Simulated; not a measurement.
## Strain and the gap of BaF₂ (fluorite)

BaF₂ built on the fluorite prototype, relaxed with r2SCAN in a plane-wave code. The symmetry is Fm-3m (No. 225, cubic); conventional cell a = 6.194 Å, 19.81 Å³ an atom. Around Ba lie 8 F at 2.68 Å; around F lie 4 Ba at 2.68 Å.

The axes x, y and z are those of this cell:
```xyz
3
Lattice="0.0000 3.0972 3.0972 3.0972 0.0000 3.0972 3.0972 3.0972 0.0000" Properties=species:S:1:pos:R:3 pbc="T T T"
Ba    0.0000    0.0000    0.0000
F     1.5486    1.5486    1.5486
F     4.6457    4.6457    4.6457
```

Unstrained: With PBE the valence top lies at Γ–K (0.61 of the way from Γ) and the conduction bottom at Γ, 6.840 eV higher; the smallest vertical gap, at Γ, is 6.940 eV. r2SCAN gives an indirect gap of 7.412 eV, from Γ–K (0.61 of the way from Γ) to Γ; the least direct gap is 7.516 eV at Γ. The HSE06 gap is indirect, 8.765 eV (Γ–K (0.61 of the way from Γ) to Γ), below the direct gap of 8.876 eV at Γ. Meshes: PBE 8×8×8, r2SCAN 8×8×8, HSE06 6×6×6. Strains are changes of length per length. After each strain the atoms were relaxed again with r2SCAN within the symmetry that the strain leaves, so tilts or polar shifts that break it weren't tested; points keep the names that they have in the unstrained zone. Spin-unpolarised throughout; all numbers are computed.

Changes of the least gap in eV (an overlap counts as a negative gap):

| strain | volume change (%) | space group | PBE | r2SCAN | HSE06 | energy rise, r2SCAN (meV/atom) |
| --- | --- | --- | --- | --- | --- | --- |
| uniaxial -3.0 % along x | -3.0 | I4/mmm | +0.093 | +0.088 | +0.102 | 5.4 |
| epitaxial +5.0 % in the plane normal to [111], free normal strain -4.31 % | +5.5 | R-3m | -0.263 | -0.248 | -0.274 | 27.5 |
| uniaxial -5.0 % along [111] | -5.0 | R-3m | +0.206 | +0.197 | +0.207 | 15.9 |
| epitaxial +0.5 % in the xy plane, free normal strain -0.46 % | +0.5 | I4/mmm | -0.034 | -0.033 | -0.033 | 0.3 |
| isotropic +3.0 % on every length | +9.3 | Fm-3m | -0.396 | -0.378 | -0.409 | 27.3 |

Uniaxial -3.0 % along x, other directions held. HSE06: the gap goes from 8.765 to 8.867 eV (+0.102 eV); the edges go from Γ–K (0.61) → Γ to Γ–K (0.58) → Γ. Stress change with r2SCAN, compression positive: xx +2.95, yy +1.49, zz +1.49 GPa.

Epitaxial +5.0 % in the plane normal to [111], free normal strain -4.31 %. HSE06: the gap goes from 8.765 to 8.491 eV (-0.274 eV); the edges go from Γ–K (0.61) → Γ to (0.229, 0.229, 0.448) → Γ. Stress change with r2SCAN, compression positive: xx -2.78, yy -2.78, zz -2.78, xy +1.40, xz +1.40, yz +1.40 GPa.

Uniaxial -5.0 % along [111], other directions held. HSE06: the gap goes from 8.765 to 8.972 eV (+0.207 eV); the edges go from Γ–K (0.61) → Γ to (1/4, 1/4, 0.469) → Γ. Stress change with r2SCAN, compression positive: xx +3.49, yy +3.49, zz +3.49, xy +0.87, xz +0.87, yz +0.87 GPa.

Epitaxial +0.5 % in the xy plane, free normal strain -0.46 %. HSE06: the gap goes from 8.765 to 8.732 eV (-0.033 eV). Stress change with r2SCAN, compression positive: xx -0.49, yy -0.49, zz -0.01 GPa.

Isotropic +3.0 % on every length. HSE06: the gap goes from 8.765 to 8.356 eV (-0.409 eV); the edges go from Γ–K (0.61) → Γ to Γ–K (0.58) → Γ. Stress change with r2SCAN, compression positive: xx -4.39, yy -4.39, zz -4.39 GPa.

Spin-orbit coupling is left out.

Where an edge lies off the special points, it is a point of the mesh or the k point where a search put PBE's edge or least direct gap, reused for the other functionals, whose own edges may lie a little apart.

Coordinates of k points refer to the reciprocal vectors of the primitive cell of the runs.

The meshes of the hybrids are coarse, so their gaps aren't converged to the digits shown.

Wall time of the runs with 3 atoms in the input: PBE single point (6 runs), 1.5 to 2.6 s each; r2SCAN single point (6 runs), 2.9 to 5.9 s each; HSE06 single point (6 runs), 88 s to 2.1 min each. They ran on 4 threads of AMD EPYC (Zen 3). Launch command: `dft run input.yaml --threads 4 --pin off --max-ram 4608MiB --backend cpu --events-out ev --progress --plain --runs-dir out`. This isn't a like-for-like benchmark. The hosts were shared with other jobs. The program was a development build.
